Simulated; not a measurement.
## Sc started on a Hf site and an O vacancy, 2.13 Å apart on the ideal sites in monoclinic HfO2, 95 atoms, charge −1 (first site at 0.639, 0.521, 0.604 in fractions of the cell)

All numbers come from an electronic-structure code (PAW, plane waves, no spin–orbit coupling) at the single k point (¼, ¼, ¼) without its symmetry partners. The atoms were relaxed with PBEsol in a fixed cell; other functionals are single points on those atoms unless said otherwise. The valence top and gap of the host come from its small cell on a dense mesh, with the band extrema sought between the mesh points, lined up by the mean potential, PBEsol gap 3.97 eV, HSE06 gap 5.67 eV. The charge correction uses an assumed dielectric constant of 18.

Cell: a = 10.192 Å, b = 10.353 Å, c = 10.541 Å, α = 90.00°, β = 99.61°, γ = 90.00°.

Nearest atoms after relaxation, from the placed atom (for vacancies from the middle of the vacant sites): O at 2.03 Å, O at 2.05 Å, O at 2.15 Å, O at 2.17 Å, O at 2.27 Å, O at 2.30 Å, Hf at 3.27 Å, Hf at 3.33 Å.

Chemical potentials μ are those of reference phases of the elements at zero temperature by the same functional (the usual solids, diamond for C, grey Sn, and the molecules H2, N2, O2, F2, Cl2, Br2 and S8).

| functional | E(defect) − E(host) − Σ nμ + q·E_VBM (eV) | monopole (eV) | alignment (eV) | formation energy at E_F = VBM (eV) | moment (μB) | wall time, shared host |
| --- | --- | --- | --- | --- | --- | --- |
| PBEsol | 8.77 | 0.11 | 0.24 | 9.12 | 0 (no spin) | 27 s on NVIDIA H100 (relaxation) |
| HSE06 | 9.86 | 0.11 | 0.24 | 10.21 | 0 (no spin) | 100 s on NVIDIA H100 |

HSE06 one-electron levels near the gap (the ten most localised at most), from the host's valence top, not corrected for the charge's images:

```tsv
level (eV)	spin	filling	atoms sharing it	element of the atom with most weight
-0.21	both	2.00	16.6	O
-0.14	both	2.00	21.2	O
3.65	both	2.00	6.5	Hf
5.80	both	0.00	32.9	spread
5.87	both	0.00	64.4	spread
```

All elements are taken at their own reference at once; growth conditions shift these energies, within the limits that competing phases set.

One k point and a cell of this size can leave errors of several tenths of an eV in such numbers.
